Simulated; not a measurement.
# Two states of TiO

```
Ti O
1.0
     2.30316    2.30316    0.00000
    -2.30316    2.30316    0.00000
     0.00000    0.00000    4.60632
Ti O
2 2
Direct
  0.00000 0.00000 0.00000
  0.50000 0.50000 0.50000
  0.00000 0.00000 0.50000
  0.50000 0.50000 0.00000
```

Method: PBE; PAW, plane waves to 420 eV, 7×7×5 Γ-centred mesh, fermi-dirac occupations (width 0.0859 eV), atoms fixed.

State A: no moments (no spin polarisation). State B: Ti1 up, Ti2 down (collinear spin).

Q: Compare the two self-consistent states.

A: State B is lower by 5.7 meV an atom at zero smearing; in free energy at this smearing B lies -7.4 meV an atom from A. So small a gap isn't resolved on this mesh where a state is a metal.

```tsv
state	free energy (meV/atom)	largest moment in a small sphere (μB)	net moment (μB/cell)	gap on mesh (eV)	pressure (GPa)	largest force (eV/Å)
A	7.4	0.00	0.00	metal	-29.5	0.00
B	0.0	0.64	0.00	metal	-27.6	0.00
```

Origin: a known structure type with other elements, at an estimated volume, so it need not be a known compound. Caveats: atoms or cell far from equilibrium; correlation that this level lacks may open a gap in such a compound.

Time and hardware: of two timed runs behind this (inputs of 4 atoms), the shorter took 20 s of wall time and the longer 31 s, on one thread (processor not recorded). The program was a development build.
